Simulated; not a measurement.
CaBAsH, relaxation

input.yaml:

```yaml
crystal:
  lattice:
    - [3.93273, 0.0, 0.0]
    - [-1.966365, 3.405848, 0.0]
    - [0.0, 0.0, 4.578428]
  atoms:
    - { symbol: H, position: [0.6667, 0.3333, 0.925] }
    - { symbol: B, position: [0.3333, 0.6667, 0.4337] }
    - { symbol: As, position: [0.6667, 0.3333, 0.5568] }
    - { symbol: Ca, position: [0.0, 0.0, 0.0] }
  symmetry: { tolerance: 0.0003 }
kpoints:
  mp_grid: { grid: [8, 8, 6], shift: [0, 0, 0] }
magnetization:
  spin_polarized: false
scf:
  occupations: { method: fermi_dirac }
  lower_state_search: "off"
hamiltonian:
  pseudopotentials: { kind: paw }
  xc: r2scan
basis:
  ecutwfc: 500
  fft_grid_basis: typed
relax:
  max_steps: 60
  cell: { p_target: 0.0 }
  f_tol: 0.03
output:
  forces: true
  stress: true
  eigenvalues: true
  bader: true
  populations: true
  elf: true
  write_potential: true
  volumetric_format: npy
  dos:
    e_range: [-12, 8]
    de: 0.05
    projected: { site_lists: { As: [As], B: [B], Ca: [Ca], H: [H] } }
checkpoint:
  read: saved_state
```

Launch command:

```bash
dft run input.yaml --threads 2 --pin off --max-ram 2560MiB --backend cpu --events-out ev --progress --plain --runs-dir out
```

Origin of the cell: a known structure type with other elements, at an estimated volume, so it need not be a known compound.

The smearing width isn't typed, so it takes its default of 0.1 eV.

The saved state is a converged single point of the same cell.

Steps («new basis» is an SCF on plane waves selected anew at the same cell):

```json
{"step": "1", "ΔF (meV/atom)": "0.0", "max force component (eV/Å)": "1.995", "P (GPa)": "-5.15", "volume (Å³)": "61.32", "SCF iterations": "8", "step was": "accepted"}
{"step": "2", "ΔF (meV/atom)": "-88.8", "max force component (eV/Å)": "0.428", "P (GPa)": "-3.39", "volume (Å³)": "56.94", "SCF iterations": "8", "step was": "accepted"}
{"step": "3", "ΔF (meV/atom)": "-145.7", "max force component (eV/Å)": "0.513", "P (GPa)": "2.06", "volume (Å³)": "51.97", "SCF iterations": "8", "step was": "accepted"}
{"step": "4", "ΔF (meV/atom)": "-184.2", "max force component (eV/Å)": "0.547", "P (GPa)": "4.40", "volume (Å³)": "51.44", "SCF iterations": "8", "step was": "accepted"}
{"step": "5", "ΔF (meV/atom)": "-238.3", "max force component (eV/Å)": "0.266", "P (GPa)": "2.96", "volume (Å³)": "53.54", "SCF iterations": "8", "step was": "accepted"}
{"step": "6", "ΔF (meV/atom)": "-273.7", "max force component (eV/Å)": "0.422", "P (GPa)": "2.61", "volume (Å³)": "55.32", "SCF iterations": "7", "step was": "accepted"}
{"step": "7", "ΔF (meV/atom)": "-307.2", "max force component (eV/Å)": "0.253", "P (GPa)": "1.12", "volume (Å³)": "57.82", "SCF iterations": "8", "step was": "accepted"}
{"step": "8", "ΔF (meV/atom)": "-319.5", "max force component (eV/Å)": "0.351", "P (GPa)": "2.88", "volume (Å³)": "58.75", "SCF iterations": "8", "step was": "accepted"}
{"step": "9", "ΔF (meV/atom)": "-336.7", "max force component (eV/Å)": "0.544", "P (GPa)": "-0.13", "volume (Å³)": "61.80", "SCF iterations": "7", "step was": "accepted"}
{"step": "10", "ΔF (meV/atom)": "-361.8", "max force component (eV/Å)": "0.285", "P (GPa)": "-1.23", "volume (Å³)": "65.06", "SCF iterations": "7", "step was": "accepted"}
{"step": "11", "ΔF (meV/atom)": "-366.5", "max force component (eV/Å)": "0.499", "P (GPa)": "-0.51", "volume (Å³)": "64.65", "SCF iterations": "6", "step was": "accepted"}
{"step": "12", "ΔF (meV/atom)": "-373.7", "max force component (eV/Å)": "0.319", "P (GPa)": "1.51", "volume (Å³)": "63.14", "SCF iterations": "6", "step was": "accepted"}
{"step": "13", "ΔF (meV/atom)": "-381.1", "max force component (eV/Å)": "0.029", "P (GPa)": "-0.14", "volume (Å³)": "65.68", "SCF iterations": "6", "step was": "accepted"}
{"step": "14", "ΔF (meV/atom)": "-381.2", "max force component (eV/Å)": "0.010", "P (GPa)": "-0.07", "volume (Å³)": "66.05", "SCF iterations": "4", "step was": "accepted"}
{"step": "15", "ΔF (meV/atom)": "-381.3", "max force component (eV/Å)": "0.009", "P (GPa)": "0.01", "volume (Å³)": "65.88", "SCF iterations": "4", "step was": "accepted"}
{"step": "16", "ΔF (meV/atom)": "-392.6", "max force component (eV/Å)": "0.002", "P (GPa)": "0.70", "volume (Å³)": "65.88", "SCF iterations": "7", "step was": "new basis"}
{"step": "17", "ΔF (meV/atom)": "-397.0", "max force component (eV/Å)": "0.181", "P (GPa)": "0.14", "volume (Å³)": "68.20", "SCF iterations": "6", "step was": "accepted"}
{"step": "18", "ΔF (meV/atom)": "-398.6", "max force component (eV/Å)": "0.053", "P (GPa)": "0.09", "volume (Å³)": "69.95", "SCF iterations": "6", "step was": "accepted"}
{"step": "19", "ΔF (meV/atom)": "-399.0", "max force component (eV/Å)": "0.042", "P (GPa)": "-0.01", "volume (Å³)": "70.72", "SCF iterations": "5", "step was": "accepted"}
{"step": "20", "ΔF (meV/atom)": "-399.0", "max force component (eV/Å)": "0.036", "P (GPa)": "0.02", "volume (Å³)": "70.77", "SCF iterations": "5", "step was": "accepted"}
{"step": "21", "ΔF (meV/atom)": "-399.0", "max force component (eV/Å)": "0.010", "P (GPa)": "0.02", "volume (Å³)": "70.89", "SCF iterations": "5", "step was": "accepted"}
{"step": "22", "ΔF (meV/atom)": "-399.3", "max force component (eV/Å)": "0.010", "P (GPa)": "0.02", "volume (Å³)": "70.89", "SCF iterations": "6", "step was": "new basis"}
```

Step 1, with forces in eV/Å:

```xyz
4
Lattice="3.933 0.000 0.000 -1.966 3.406 0.000 0.000 0.000 4.578" Properties=species:S:1:pos:R:3:forces:R:3 pbc="T T T" step=1
H     1.966    1.135    4.235    0.000    0.000    0.768
B     0.000    2.271    1.986    0.000    0.000    0.459
As    1.966    1.135    2.549    0.000    0.000   -1.995
Ca    0.000    0.000    0.000    0.000    0.000    0.768
```

Step 2, with forces in eV/Å:

```xyz
4
Lattice="3.831 0.000 0.000 -1.916 3.318 0.000 0.000 0.000 4.479" Properties=species:S:1:pos:R:3:forces:R:3 pbc="T T T" step=2
H     1.916    1.106    4.112    0.000    0.000    0.429
B     0.000    2.212    1.939    0.000    0.000    0.338
As    1.916    1.106    2.338    0.000    0.000   -0.359
Ca    0.000    0.000    0.191    0.000    0.000   -0.407
```

Step 3, with forces in eV/Å:

```xyz
4
Lattice="3.640 0.000 0.000 -1.820 3.153 0.000 0.000 0.000 4.528" Properties=species:S:1:pos:R:3:forces:R:3 pbc="T T T" step=3
H     1.820    1.051    4.179    0.000    0.000    0.513
B     0.000    2.102    2.017    0.000    0.000    0.189
As    1.820    1.051    2.343    0.000    0.000   -0.396
Ca    0.000    0.000    0.135    0.000    0.000   -0.306
```

Step 4, with forces in eV/Å:

```xyz
4
Lattice="3.535 0.000 0.000 -1.768 3.062 0.000 0.000 0.000 4.752" Properties=species:S:1:pos:R:3:forces:R:3 pbc="T T T" step=4
H     1.768    1.021    4.443    0.000    0.000    0.514
B     0.000    2.041    2.159    0.000    0.000   -0.116
As    1.768    1.021    2.441    0.000    0.000   -0.547
Ca    0.000    0.000    0.060    0.000    0.000    0.149
```

Step 5, with forces in eV/Å:

```xyz
4
Lattice="3.525 0.000 0.000 -1.763 3.053 0.000 0.000 0.000 4.975" Properties=species:S:1:pos:R:3:forces:R:3 pbc="T T T" step=5
H     1.763    1.018    4.799    0.000    0.000    0.235
B     0.000    2.035    2.214    0.000    0.000   -0.266
As    1.763    1.018    2.484    0.000    0.000   -0.005
Ca    0.000    0.000    0.032    0.000    0.000    0.035
```

Step 6, with forces in eV/Å:

```xyz
4
Lattice="3.506 0.000 0.000 -1.753 3.036 0.000 0.000 0.000 5.199" Properties=species:S:1:pos:R:3:forces:R:3 pbc="T T T" step=6
H     1.753    1.012    5.089    0.000    0.000    0.070
B     0.000    2.024    2.268    0.000    0.000   -0.421
As    1.753    1.012    2.575    0.000    0.000    0.270
Ca    0.000    0.000    0.026    0.000    0.000    0.083
```

Step 7, with forces in eV/Å:

```xyz
4
Lattice="3.509 0.000 0.000 -1.755 3.039 0.000 0.000 0.000 5.422" Properties=species:S:1:pos:R:3:forces:R:3 pbc="T T T" step=7
H     1.755    1.013    5.362    0.000    0.000   -0.037
B     0.000    2.026    2.271    0.000    0.000   -0.253
As    1.755    1.013    2.709    0.000    0.000    0.105
Ca    0.000    0.000    0.044    0.000    0.000    0.185
```

Step 8, with forces in eV/Å:

```xyz
4
Lattice="3.467 0.000 0.000 -1.734 3.003 0.000 0.000 0.000 5.642" Properties=species:S:1:pos:R:3:forces:R:3 pbc="T T T" step=8
H     1.734    1.001    5.623    0.000    0.000   -0.292
B     0.000    2.002    2.235    0.000    0.000    0.351
As    1.734    1.001    2.815    0.000    0.000   -0.266
Ca    0.000    0.000    0.136    0.000    0.000    0.207
```

Step 9, with forces in eV/Å:

```xyz
4
Lattice="3.507 0.000 0.000 -1.753 3.037 0.000 0.000 0.000 5.803" Properties=species:S:1:pos:R:3:forces:R:3 pbc="T T T" step=9
H     1.753    1.012    5.693    0.000    0.000   -0.206
B     0.000    2.025    2.311    0.000    0.000    0.316
As    1.753    1.012    2.906    0.000    0.000   -0.544
Ca    0.000    0.000    0.206    0.000    0.000    0.435
```

Step 10, with forces in eV/Å:

```xyz
4
Lattice="3.540 0.000 0.000 -1.770 3.065 0.000 0.000 0.000 5.996" Properties=species:S:1:pos:R:3:forces:R:3 pbc="T T T" step=10
H     1.770    1.022    5.739    0.000    0.000   -0.045
B     0.000    2.044    2.368    0.000    0.000    0.192
As    1.770    1.022    2.912    0.000    0.000    0.138
Ca    0.000    0.000    0.467    0.000    0.000   -0.285
```

Step 11, with forces in eV/Å:

```xyz
4
Lattice="3.464 0.000 0.000 -1.732 3.000 0.000 0.000 0.000 6.220" Properties=species:S:1:pos:R:3:forces:R:3 pbc="T T T" step=11
H     1.732    1.000    5.745    0.000    0.000    0.499
B     0.000    2.000    2.552    0.000    0.000   -0.154
As    1.732    1.000    3.084    0.000    0.000   -0.266
Ca    0.000    0.000    0.533    0.000    0.000   -0.080
```

Step 12, with forces in eV/Å:

```xyz
4
Lattice="3.456 0.000 0.000 -1.728 2.993 0.000 0.000 0.000 6.103" Properties=species:S:1:pos:R:3:forces:R:3 pbc="T T T" step=12
H     1.728    0.998    5.813    0.000    0.000   -0.083
B     0.000    1.995    2.465    0.000    0.000   -0.085
As    1.728    0.998    2.994    0.000    0.000   -0.152
Ca    0.000    0.000    0.418    0.000    0.000    0.319
```

Step 13, with forces in eV/Å:

```xyz
4
Lattice="3.476 0.000 0.000 -1.738 3.010 0.000 0.000 0.000 6.277" Properties=species:S:1:pos:R:3:forces:R:3 pbc="T T T" step=13
H     1.738    1.003    5.963    0.000    0.000    0.029
B     0.000    2.007    2.504    0.000    0.000   -0.009
As    1.738    1.003    3.040    0.000    0.000   -0.021
Ca    0.000    0.000    0.517    0.000    0.000    0.002
```

Step 16, with forces in eV/Å:

```xyz
4
Lattice="3.472 0.000 0.000 -1.736 3.007 0.000 0.000 0.000 6.310" Properties=species:S:1:pos:R:3:forces:R:3 pbc="T T T" step=16
H     1.736    1.002    6.008    0.000    0.000   -0.001
B     0.000    2.005    2.509    0.000    0.000    0.002
As    1.736    1.002    3.045    0.000    0.000   -0.002
Ca    0.000    0.000    0.525    0.000    0.000    0.001
```

Step 17, with forces in eV/Å:

```xyz
4
Lattice="3.470 0.000 0.000 -1.735 3.005 0.000 0.000 0.000 6.539" Properties=species:S:1:pos:R:3:forces:R:3 pbc="T T T" step=17
H     1.735    1.002    6.253    0.000    0.000    0.011
B     0.000    2.004    2.559    0.000    0.000    0.147
As    1.735    1.002    3.130    0.000    0.000   -0.181
Ca    0.000    0.000    0.584    0.000    0.000    0.023
```

Step 18, with forces in eV/Å:

```xyz
4
Lattice="3.474 0.000 0.000 -1.737 3.009 0.000 0.000 0.000 6.691" Properties=species:S:1:pos:R:3:forces:R:3 pbc="T T T" step=18
H     1.737    1.003    6.447    0.000    0.000   -0.039
B     0.000    2.006    2.598    0.000    0.000    0.053
As    1.737    1.003    3.145    0.000    0.000    0.031
Ca    0.000    0.000    0.627    0.000    0.000   -0.045
```

Step 19, with forces in eV/Å:

```xyz
4
Lattice="3.468 0.000 0.000 -1.734 3.003 0.000 0.000 0.000 6.790" Properties=species:S:1:pos:R:3:forces:R:3 pbc="T T T" step=19
H     1.734    1.001    6.529    0.000    0.000    0.042
B     0.000    2.002    2.642    0.000    0.000   -0.013
As    1.734    1.001    3.184    0.000    0.000    0.006
Ca    0.000    0.000    0.652    0.000    0.000   -0.035
```

Step 20, with forces in eV/Å:

```xyz
4
Lattice="3.469 0.000 0.000 -1.734 3.004 0.000 0.000 0.000 6.792" Properties=species:S:1:pos:R:3:forces:R:3 pbc="T T T" step=20
H     1.734    1.001    6.547    0.000    0.000   -0.012
B     0.000    2.003    2.639    0.000    0.000   -0.017
As    1.734    1.001    3.182    0.000    0.000   -0.007
Ca    0.000    0.000    0.643    0.000    0.000    0.036
```

Step 22, with forces in eV/Å:

```xyz
4
Lattice="3.469 0.000 0.000 -1.734 3.004 0.000 0.000 0.000 6.803" Properties=species:S:1:pos:R:3:forces:R:3 pbc="T T T" step=22
H     1.734    1.001    6.558    0.000    0.000   -0.001
B     0.000    2.003    2.639    0.000    0.000    0.010
As    1.734    1.001    3.185    0.000    0.000   -0.008
Ca    0.000    0.000    0.650    0.000    0.000   -0.001
```

```
Free energy lowered by  : 399.3 meV/atom
Volume change           : 15.59 %
Final pressure          : 0.02 GPa
Relaxation steps listed : 22
```

Caveats: no dispersion correction, so spacings can come out too large where layers or molecules are weakly bound; no moments, though an odd count or open d shells may carry them; the relaxation held the start's symmetry, so the end may be a saddle point.

Time: 7 min on 2 threads of Arm Neoverse N1 (shared host), peak memory 0.59 GiB, from a saved density.
